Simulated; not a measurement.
Molecular dynamics on a 1×1×1 supercell (2 atoms) of CsI (rocksalt), relaxed with r2SCAN. Forces come from PBEsol in a plane-wave code: constant energy and volume (NVE), velocities drawn at 800 K, steps of 1 fs. Spin polarisation is off, nuclei are classical, and the run is far too short for thermal averages. The structure comes from a prototype and may be hypothetical.

```yaml
crystal:
  lattice:
    - [0.0, 3.8932108155, 3.8932108155]
    - [3.8932108155, 0.0, 3.8932108155]
    - [3.8932108155, 3.8932108155, 0.0]
  atoms:
    - { symbol: Cs, position: [0.0, 0.0, 0.0] }
    - { symbol: I, position: [0.5, 0.5, 0.5] }
kpoints:
  mp_grid: { grid: [4, 4, 4] }
hamiltonian:
  xc: pbesol
scf:
  occupations: { method: fermi_dirac, width: 0.069 }
md:
  ensemble: nve
  temperature: 800
  timestep: 1.0
  n_steps: 20
  initial_velocities: maxwell_boltzmann
  seed: 3648
```

Command: `dft run input.yaml --threads 4 --pin off --max-ram 3686MiB --backend cpu --events-out ev --progress --plain --runs-dir out`. Wall time 34 s on 4 threads of Arm Neoverse N1, with other jobs on the host, load about 0.8 per core; peak host memory 0.47 GiB.

Question: How do temperature and energy develop?

Answer: The temperature goes from 800 K to 769 K in 20 fs. The conserved energy stays within 0.00 meV an atom. By the last step the atoms have moved 0.06 Å in the root mean square, the drift of the whole cell taken out, 0.06 Å at most.
```csv
step,t (fs),T (K),free energy F from step 0 (meV/atom),kinetic energy (meV/atom),largest force (eV/Å)
0,0,800,0.0,51.7,0.00
1,1,800,0.0,51.7,0.00
2,2,800,0.0,51.7,0.01
3,3,799,0.0,51.7,0.01
4,4,799,0.1,51.6,0.01
5,5,798,0.1,51.6,0.02
6,6,797,0.2,51.5,0.02
7,7,796,0.2,51.5,0.03
8,8,795,0.3,51.4,0.03
9,9,794,0.4,51.3,0.03
10,10,792,0.5,51.2,0.04
11,11,791,0.6,51.1,0.04
12,12,789,0.7,51.0,0.04
13,13,787,0.9,50.8,0.05
14,14,785,1.0,50.7,0.05
15,15,782,1.1,50.6,0.06
16,16,780,1.3,50.4,0.06
17,17,777,1.5,50.2,0.06
18,18,775,1.6,50.1,0.07
19,19,772,1.8,49.9,0.07
20,20,769,2.0,49.7,0.07
```

Positions (Å) and forces (eV/Å) at step 20:
```
Cs   0.033  -0.010   0.042    -0.044   0.013  -0.057
I    3.859   3.904   3.850     0.044  -0.013   0.057
```
